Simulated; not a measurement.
Two free-standing sheets computed with an electronic-structure code: Sb (buckled honeycomb monolayer, relaxed with r2SCAN, a = 4.105 Å); SrBr₂ (2H monolayer, relaxed with r2SCAN, a = 4.345 Å). Levels count from the vacuum; they are Kohn-Sham or hybrid levels of free sheets, without interface dipoles, strain from stacking or quasiparticle shifts. Computed values alone, no measurements; non-magnetic cells, some hypothetical.

```csv
level,Sb valence top (eV),Sb conduction bottom (eV),SrBr2 valence top (eV),SrBr2 conduction bottom (eV)
PBE,-4.91,-3.57,-7.59,-3.15
r2SCAN,-5.15,-3.55,-7.97,-3.12
HSE06,-5.28,-3.43,-8.45,-2.87
HSE06+SOC,-4.97,-3.43,-8.39,-2.87
PBE0,-5.59,-3.13,-8.84,-2.55
```

(1) Work out the band offsets of the pair with HSE06+SOC.

(2) Which type of alignment is that, and where do carriers collect?

(3) What is the lattice mismatch?

(4) Do the edges of SrBr₂ straddle the water redox levels at pH 0, −4.44 and −5.67 eV?

## Answers

(1) Valence offset: -4.97 − (-8.39) = 3.42 eV, with Sb on top. Conduction offset: |-3.43 − (-2.87)| = 0.56 eV, with Sb lower.

(2) Type I: both edges of Sb lie inside the gap of SrBr₂, so electrons and holes collect in Sb. All levels in the table give this type.

(3) (4.345 − 4.105)/4.105 = +5.8 %, so a stack forms a moiré pattern or strains both layers.

(4) The conduction bottom, -2.87 eV, lies 1.57 eV above H⁺/H₂, and the valence top, -8.39 eV, 2.72 eV below O₂/H₂O: yes, before overpotentials and solvation.

Only the levels marked +SOC include spin-orbit coupling.

Where an edge lies off the special points, it is a point of the mesh or the k point where a search put PBE's edge or least direct gap, reused for the other functionals, whose own edges may lie a little apart; PBE's own value is read along its path and can be a few hundredths of an eV high.

The meshes of the hybrids are coarse, so their gaps aren't converged to the digits shown.

Run times: 14 timed runs behind this (inputs of 2 to 3 atoms) took 6.5 to 73 s of wall time each (median 19 s), on 2 threads of AMD EPYC 7R13 (Zen 3), plus one NVIDIA H100 GPU for 10 of the runs. Of these: PBE band structure (2 runs), 6.5 to 13 s each on 2 threads; r2SCAN relaxation (2 runs), 12 to 18 s each on one NVIDIA H100 GPU, with 2 threads; r2SCAN single point (2 runs), 14 to 21 s each on 2 threads; HSE06 single point (2 runs), 38 to 44 s each on one NVIDIA H100 GPU, with 2 threads. This isn't a like-for-like benchmark. The hosts were shared, and the program was a development build.
